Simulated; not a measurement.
**Energy ranking of ScAl2N3 structures**

All numbers below come from DFT PBE, scalar-relativistic, plane waves, PAW. All cells share a 420 eV cutoff and Γ-centred k meshes spaced at most about 0.3 Å⁻¹ (2π included). No spin polarisation.

Formation energies are uncorrected and refer to the elements' standard structures at the same level (N₂ as a molecule).

All energies are static (0 K, no zero-point motion). The comparison covers the computed candidates alone. Kohn–Sham gaps at this level usually fall short of measured ones.

Invented guesses were relaxed alike, and ends that match in structure were merged. ΔE counts from the first row. Coordination counts N atoms around Al and Sc (those within 1.25 times the shortest such distance or 1.15 times the sum of covalent radii, 1.27 where that leaves under three; a plus sign parts nearer from farther groups). The ends were matched against large subsets of the Crystallography Open Database and the Materials Project, so a missing match doesn't prove that a structure is unreported.

| # | reached from | type and space group | atoms | Å³/atom | coordination | ΔE (meV/atom) | gap on mesh (eV) | in databases |
| --- | --- | --- | --- | --- | --- | --- | --- | --- |
| 1 | Sc and Al ordered on wurtzite sites | Cmc2_1 (No. 36) | 12 | 11.7 | Sc 4, Al 4 | 0 | 2.99 | no match |
| 2 | Sc and Al ordered on wurtzite sites | P31m (No. 157) | 12 | 11.9 | Sc 4, Al 4 | 42 | 3.47 | no match |
| 3 | Sc and Al ordered on wurtzite sites | P6_3mc (No. 186) | 12 | 11.9 | Sc 4, Al 4 | 61 | 3.22 | no match |
| 4 | Sc and Al ordered on rock salt sites | P-3m1 (No. 164) | 6 | 9.5 | Sc 6, Al 6 | 88 | 1.07 | no match |
| 5 | Sc and Al ordered on zinc blende sites | P3m1 (No. 156) | 6 | 11.9 | Sc 4, Al 4 | 96 | 2.94 | no match |
| 6 | a cell proposed by chemical analogy | Immm (No. 71) | 6 | 9.6 | Sc 6, Al 6 | 112 | 1.39 | no match |
| 7 | a cell proposed by chemical analogy | P3m1 (No. 156) | 6 | 11.5 | Sc 3+3, Al 4 | 122 | 3.26 | no match |
| 8 | Sc and Al ordered on rock salt sites | I4/mmm (No. 139) | 6 | 9.6 | Sc 6, Al 6 | 129 | 0.73 | no match |

The lowest: Space group Cmc2_1 (No. 36), orthorhombic, a = 9.876 Å, b = 5.680 Å, c = 5.023 Å. Sc is surrounded by 4 N at 2.10–2.17 Å, 1 N at 2.86 Å, 8 Al at 3.09–3.25 Å and 2 Sc at 3.22 Å; Al has 4 N at 1.90–1.93 Å, 4 Sc at 3.09–3.25 Å, 6 Al at 3.11–3.24 Å and 1 N at 3.12 Å; N on a site of symmetry 1 is surrounded by 3 Al at 1.90 Å and 1 Sc at 2.10 Å; N on a site of symmetry m is surrounded by 2 Al at 1.93 Å and 2 Sc at 2.12–2.17 Å. Its energy over the elements is −1.437 eV/atom. A negative formation energy is needed for stability but isn't enough: competing phases decide. An observed structure of this formula, if there is one, may be missing.

```xyz
12
Lattice="4.9381 -2.8398 0.0000 4.9381 2.8398 0.0000 0.0000 0.0000 5.0230" Properties=species:S:1:pos:R:3 pbc="T T T"
Sc    4.9381   -1.0093    0.1074
Sc    4.9381    1.0093    2.6189
Al    1.6909    0.9343    2.5370
Al    8.1852   -0.9343    0.0256
Al    8.1852    0.9343    2.5370
Al    1.6909   -0.9343    0.0256
N     1.7870    0.8608    0.6361
N     8.0892   -0.8608    3.1476
N     4.9381   -1.0844    2.9644
N     4.9381    1.0844    0.4529
N     8.0892    0.8608    0.6361
N     1.7870   -0.8608    3.1476
```

The second: Space group P31m (No. 157), trigonal, a = 5.677 Å, c = 5.097 Å. Sc is surrounded by 4 N at 2.05–2.15 Å, 1 N at 2.94 Å, 9 Al at 3.13–3.28 Å and 3 Sc at 3.28 Å; around Al on a site of symmetry m lie 4 N at 1.90–1.97 Å, 4 Sc at 3.13–3.24 Å, 8 Al at 3.14–3.31 Å and 1 N at 3.21 Å; Al on a site of symmetry 3m is surrounded by 4 N at 1.87–1.93 Å; N on a site of symmetry m has 2 Al at 1.87–1.90 Å and 2 Sc at 2.05 Å; 2 more sites not described. Counting N atoms around Al and Sc, the first and the second both have Sc 4, Al 4. Shaken at random and relaxed again, row 4 came back. Cells without such a test can be saddle points.

```
CELL_PARAMETERS angstrom
5.67724 0.00000 0.00000
-2.83862 4.91663 0.00000
0.00000 0.00000 5.09737
ATOMIC_POSITIONS crystal
Sc 0.66667 0.33333 0.98655
Sc 0.33333 0.66667 0.98655
Al 0.00000 0.32605 0.50025
Al 0.67395 0.67395 0.50025
Al 0.32605 0.00000 0.50025
Al 0.00000 0.00000 0.99757
N 0.00000 0.30912 0.87166
N 0.69088 0.69088 0.87166
N 0.30912 0.00000 0.87166
N 0.66667 0.33333 0.40918
N 0.33333 0.66667 0.40918
N 0.00000 0.00000 0.37525
```

Some structure types and database cells were kept out of the candidates from the start, so a known form may be missing.
